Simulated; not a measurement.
Theory: DFT PBE, scalar-relativistic, plane waves, PAW. All cells share a 420 eV cutoff and Γ-centred k meshes spaced about 0.3 Å⁻¹ or finer (0.25 for metals, 2π included). No spin polarisation.

These relaxed cells of Li3GeN2 both derive from the antifluorite structure, more or less distorted, and differ in how Li and Ge are arranged on its sites.

Cell 1.

```xyz
12
Lattice="4.9327 0.0000 0.0000 0.0000 4.9327 0.0000 0.0000 0.0000 4.9327" Properties=species:S:1:pos:R:3 pbc="T T T"
Li    0.0000    2.4664    0.0000
Li    2.4664    0.0000    0.0000
Li    2.4664    2.4664    0.0000
Li    0.0000    2.4664    2.4664
Li    2.4664    0.0000    2.4664
Li    0.0000    0.0000    2.4664
Ge    0.0000    0.0000    0.0000
Ge    2.4664    2.4664    2.4664
N     1.2332    3.6995    3.6995
N     3.6995    1.2332    3.6995
N     3.6995    3.6995    1.2332
N     1.2332    1.2332    1.2332
```

Cell 2.

```xyz
6
Lattice="3.5724 0.0000 0.0000 0.0000 3.5724 0.0000 0.0000 0.0000 4.9215" Properties=species:S:1:pos:R:3 pbc="T T T"
Li    0.0000    0.0000    2.4607
Li    1.7862    1.7862    2.4607
Li    1.7862    1.7862    0.0000
Ge    0.0000    0.0000    0.0000
N     1.7862    0.0000    1.0903
N     0.0000    1.7862    3.8312
```

**Question.** Which ordering is lower in energy, and by how much?

**Answer.** Cell 1 (Pn-3m) is lower; cell 2 (P-4m2) lies 24 meV/atom higher. Cell 1, 10.0 Å³/atom, no gap on its mesh: Li has 4 N at 2.14 Å, 2 Ge at 2.47 Å and 4 Li at 2.47 Å; around Ge lie 4 N at 2.14 Å and 6 Li at 2.47 Å; N is surrounded by 2 Ge at 2.14 Å and 6 Li at 2.14 Å. Cell 2, 10.5 Å³/atom, no gap on its mesh: Li on its first site is surrounded by 4 N at 2.25 Å, 2 Ge at 2.46 Å and 4 Li at 2.53 Å; Li on its second site is surrounded by 4 N at 2.25 Å and 6 Li at 2.46–2.53 Å; Ge has 4 N at 2.09 Å and 6 Li at 2.46–2.53 Å; N is surrounded by 2 Ge at 2.09 Å, 2 Li at 2.09 Å and 4 Li at 2.25 Å; 1 more site not described. Another cell of the search lies lower still, by 142 meV/atom.

The k mesh leaves some 4 meV/atom of noise in the energy of each metallic cell. The zero gap of Pn-3m may come from the functional, which often closes small gaps, or the cell may be a true semimetal. In P-4m2 an odd number of electrons in the primitive cell allows no gap without spin; a larger cell or a magnetic state could open one. With atoms moved at random, cell 1 (by 142 meV/atom) fell into a lower structure. Cell 2 had no clear such test and can be a saddle point. Other orderings may lie lower.

Timing: 3 of the runs behind this (PBE cell relaxation; inputs of 6 to 12 atoms) took 41 s to 5.5 min of wall time each, on one thread of Intel Xeon Platinum 8259CL (Skylake/Cascade Lake). Launch command: `dft run input.yaml --threads 1 --pin off --max-ram 2560MiB --backend cpu --events-out ev --progress --plain --runs-dir out`. The hosts were shared, and the program was a development build.
